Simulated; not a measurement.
The elements of this relaxed trial crystal are hidden behind letters.

```
lattice vectors (Å)
   5.3286    0.0000    0.0000
   0.0000    5.3286    0.0000
   0.0000    0.0000    5.3286
fractional positions
X 0.0000 0.0000 0.0000
X 0.5000 0.5000 0.5000
Z 0.2500 0.2500 0.2500
Z 0.2500 0.7500 0.7500
Z 0.7500 0.7500 0.2500
Z 0.7500 0.2500 0.7500
```

The calculation used DFT PBE, scalar-relativistic, plane waves, PAW. The final run on the 6-atom cell used 420 eV, a Γ-centred 6×6×6 mesh, 0.02 eV smearing and no spin polarisation.

```
Space group                              : Pn-3m (No. 224)
Conventional cell                        : a = 5.329 Å
Volume per atom                          : 25.22 Å³
Density                                  : 9.35 g/cm³
Energy over the elements                 : −0.095 eV/atom
Gap on the 6×6×6 mesh of the 6-atom cell : 1.97 eV
```

Energies are uncorrected and count from the elements' standard states at the same level.

Question: X is a p-block element of period 3 and Z is a d-block element of period 6. Which elements are they?

Answer: X = S, Z = Au, so the formula is Au2S, here in the cuprite type. Density times volume gives a mean mass of 9.35 × 25.22/1.6605 = 142.0 u per atom, and this set has 142.0 u. S has 4 Au at 2.31 Å; Au has 2 S at 2.31 Å and 12 Au at 3.77 Å. Other sets within the hints have nearly the same mass, so mass alone doesn't settle it; this one was computed.

These runs have no spin–orbit coupling, which can matter for Au. Kohn–Sham gaps at this level usually fall short of measured ones. A later test with randomly moved atoms came back to the same energy, though modes that don't fit the test's cell weren't probed.

Wall-clock times with 6 atoms in the input, where recorded: PBE single point, 4.1 s; PBE cell relaxation (2 runs), 15 to 25 s each. They ran on one thread of Intel Xeon at 2.7 GHz. Launch command: `dft run input.yaml --threads 1 --pin off --max-ram 2560MiB --backend cpu --events-out ev --progress --plain --runs-dir out`. This isn't a like-for-like benchmark. The hosts were shared, so the times are rough. The program was a development build.
